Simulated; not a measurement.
Free-standing sheet of SnS₂ (a trial structure of the 1H type), cell area 11.108 Å²:

```
Sn S
1.0
     3.58136    0.00000    0.00000
    -1.79068    3.10155    0.00000
     0.00000    0.00000   32.00000
Sn S
1 2
Direct
  0.00000 0.00000 0.50000
  0.33333 0.66667 0.55044
  0.33333 0.66667 0.44956
```

Computed with DFT PBE+D3(BJ), scalar-relativistic, plane waves, PAW. Cutoff 420 eV; k points 12×12×1 on the computed 3-atom cell (Γ-centred); Gaussian smearing, width 0.02 eV; no spin polarisation. No periodic images along c.

In an external field along +c, atoms held, its energy changes by -6.306 meV a cell at +0.2 V/Å and by -6.306 meV at −0.2 V/Å.

Q: What dipole and polarisability along c does the sheet have?

A: ΔE = −pF − αF²/2. The odd part gives p = −[ΔE(+F) − ΔE(−F)]/(2F) = 0.0000 e·Å a cell (none within the accuracy). The even part gives α = −[ΔE(+F) + ΔE(−F)]/F² = 0.3153 e·Å²/V.

Q: What thickness does that polarisability stand for?

A: α/(ε0·A) = 0.3153 × 180.95/11.108 = 5.14 Å. For a slab of thickness t and dielectric constant ε this equals t(1 − 1/ε), so it is the thickness over which the sheet would screen the field wholly.

Q: Predict the energy change at +0.35 V/Å.

A: −p·0.35 − α·0.35²/2 = -19.31 meV; the calculation gives -19.32 meV, so the response is still linear.

Cost: 4 runs of about 4.3 core-minutes in all, on Arm Neoverse V1, Intel Xeon Processor @ 2.50GHz (Skylake/Cascade Lake) (shared hosts).